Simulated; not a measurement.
```
O Li
1.0
     0.00000    2.22915    2.22915
     2.22915    0.00000    2.22915
     2.22915    2.22915    0.00000
O Li
1 2
Direct
  0.00000 0.00000 0.00000
  0.25000 0.25000 0.25000
  0.75000 0.75000 0.75000
```

```
orbitals        : PBE
datasets        : hard PAW set made for 700 eV
k mesh          : 4×4×4
empty bands     : 59
response cutoff : 200 eV
wave cutoff     : 700 eV
frequencies     : contour deformation
q → 0 term      : the completed-sum build's own treatment
band sums       : completed
```

Program: an electronic-structure code. The Kohn-Sham gap (from Γ to k = (0, -0.5, -0.5)) is 5.19 eV and the electronic dielectric constant on this mesh 2.8.

Task: What G0W0 gap follows between the same band edges?

Result: 8.16 eV, a change of +2.97 eV. The valence edge moves by -2.32 eV (Z = 0.77) and the conduction edge by +0.65 eV (Z = 0.85).

This ran on a trial build of the method. The cell is a model at fixed atoms and needn't be the relaxed known crystal. Points k are given in fractions of the reciprocal vectors. The mesh is coarse, so these are values at the stated settings, not converged ones. The response is still cut, so the gap isn't quite at its basis limit. The build that completes the sums treats q → 0 its own way, which shifts gaps on a coarse mesh by up to tenths of an eV. The gap is read on the mesh, and the crystal's band edges can lie off it.
